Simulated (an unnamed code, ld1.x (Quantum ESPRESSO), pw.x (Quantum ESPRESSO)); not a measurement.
**From atom to crystal: RRKJ potential for molybdenum**

ld1.x (Quantum ESPRESSO) 7.5 input, shortened:

```
&input
   title='Mo', zed=42., rel=1, dft='PBE', iswitch=3,
   config='[Kr] 4d5 5s0.75 5p0.25'
 /
 &inputp
   pseudotype=2, tm=.false., lloc=0,
   nlcc=.true., rcore=0.95
 /
3
5P  2  1   0.25   0.00  4.20  4.20  0.0
4D  3  2   5.00   0.00  1.70  1.70  0.0
5S  1  0   0.75   0.00  2.30  2.30  0.0
 &test
   configts(1)='4d5 5s0.75 5p0.25'
 /
```

Atomic tests: cutoffs needed: 40 Ry and 45 Ry (the cutoffs (Ry, on a coarse ladder) from which the occupation-weighted sum of valence levels, in a spherical-Bessel basis at the reference potential, stays within 10 and 1 mRy of its value at 400 Ry); ghost test: no extra level below or beside the all-electron valence levels (p, d, s, f tested) (spherical-Bessel basis up to 400 Ry, 20 bohr box); largest excitation error: -113 meV (all-electron minus pseudo) for 4d4 5s1 5p1, out of 7 test configurations.

Crystal test: fcc Mo in pw.x 7.5, no spin, 14³ k-points, Fermi–Dirac smearing 0.01 Ry, cutoffs 55/220 Ry. The reference is all-electron LAPW (unnamed code) with the same functional, mesh and smearing; V0 and B0 come from Birch–Murnaghan fits to the pressures at five volumes. Errors are pseudo minus all-electron; Δ is the rms difference of the E(V) curves that follow from these fits, minima aligned, over ±6 % about the mean V0. Mesh and smearing are coarse, so the numbers serve the comparison and aren't converged zero-temperature values; the lattice is a test structure that the element need not adopt.

| V (Å³/atom) | P all-electron (GPa) | P pseudo (GPa) |
| --- | --- | --- |
| 15.226 | 13.93 | 22.22 |
| 15.626 | 6.76 | 14.22 |
| 16.027 | 0.44 | 7.17 |
| 16.428 | -5.13 | 0.96 |
| 16.828 | -10.04 | -4.49 |

All-electron: a0 = 4.005 Å (V0 = 16.06 Å³/atom), B0 = 235.3 GPa.

Pseudopotential: mean pressure error (GPa): +6.83; a0 (Å): 4.041; a0 error (%): +0.90; B0 error (%): -0.5; Δ (meV/atom): 22.7. The largest radius (4.20 bohr) exceeds half the bond length (2.67 bohr), so the spheres overlap, which is one possible source of error among others. This is a poor potential for the solid.

Task: At the middle volume, how do free energy and pressure move when the wave cutoff is lowered (ecutrho kept at four times it)?

Result:

```tsv
cutoff (Ry)	shift of F (meV/atom)	shift of P (GPa)
25	+1962.7	-76.94
33	+219.6	-15.20
44	+2.3	-0.27
```

Input at the middle volume:

```
&control
  calculation='scf', prefix='x', pseudo_dir='./', outdir='./tmp', tstress=.true., disk_io='none'
/
&system
  ibrav=0, nat=1, ntyp=1, ecutwfc=55, ecutrho=220, nbnd=10,
  occupations='smearing', smearing='fd', degauss=0.01
/
&electrons
  conv_thr=1e-09, mixing_beta=0.4, electron_maxstep=70
/
ATOMIC_SPECIES
Mo 1.0 Mo.UPF
CELL_PARAMETERS angstrom
  0.00000000 2.00112437 2.00112437
  2.00112437 0.00000000 2.00112437
  2.00112437 2.00112437 0.00000000
ATOMIC_POSITIONS crystal
Mo 0.0000 0.0000 0.0000
K_POINTS automatic
14 14 14 0 0 0
```

```bash
pw.x < Mo.scf.in > Mo.scf.out
```

Lines of the output:

```
Message from routine setup:
     using ibrav=0 with symmetry is DISCOURAGED, use correct ibrav instead
     lattice parameter (alat)  =       5.3480  a.u.
     unit-cell volume          =     108.1556 (a.u.)^3
     number of electrons       =         6.00
     number of Kohn-Sham states=           10
     kinetic-energy cutoff     =      55.0000  Ry
     charge density cutoff     =     220.0000  Ry
     scf convergence threshold =      1.0E-09
     Exchange-correlation= PBE
     number of k points=   104  Fermi-Dirac smearing, width (Ry)=  0.0100
     iteration #  1     ecut=    55.00 Ry     beta= 0.40
     total energy              =     -31.74104908 Ry
     estimated scf accuracy    <       0.13325237 Ry
     iteration #  2     ecut=    55.00 Ry     beta= 0.40
     total energy              =     -31.74289381 Ry
     estimated scf accuracy    <       0.01505718 Ry
     iteration #  3     ecut=    55.00 Ry     beta= 0.40
     total energy              =     -31.74567769 Ry
     estimated scf accuracy    <       0.00018388 Ry
     iteration #  4     ecut=    55.00 Ry     beta= 0.40
     total energy              =     -31.74568565 Ry
     estimated scf accuracy    <       0.00006048 Ry
     iteration #  5     ecut=    55.00 Ry     beta= 0.40
     total energy              =     -31.74570040 Ry
     estimated scf accuracy    <       0.00001083 Ry
     iteration #  6     ecut=    55.00 Ry     beta= 0.40
     total energy              =     -31.74570220 Ry
     estimated scf accuracy    <       0.00000002 Ry
     iteration #  7     ecut=    55.00 Ry     beta= 0.40
     total energy              =     -31.74570221 Ry
     estimated scf accuracy    <       0.00000004 Ry
     iteration #  8     ecut=    55.00 Ry     beta= 0.40
     the Fermi energy is    13.3650 ev
!    total energy              =     -31.74570222 Ry
     estimated scf accuracy    <          5.8E-10 Ry
     smearing contrib. (-TS)   =      -0.00565074 Ry
     The total energy is F=E-TS. E is the sum of the following terms:
     one-electron contribution =      11.01157034 Ry
     hartree contribution      =       0.44581460 Ry
     xc contribution           =     -21.37386455 Ry
     ewald contribution        =     -21.82357186 Ry
     convergence has been achieved in   8 iterations
          total   stress  (Ry/bohr**3)                   (kbar)     P=       71.72
     Message from routine punch:
     Nothing written, as per user request (disk_io='none')
```

The run at the middle volume (104 k-points, 8 iterations) took about 6.9 s on one core of a shared host (Neoverse-V1, 32 threads, 247 GiB, load 20).
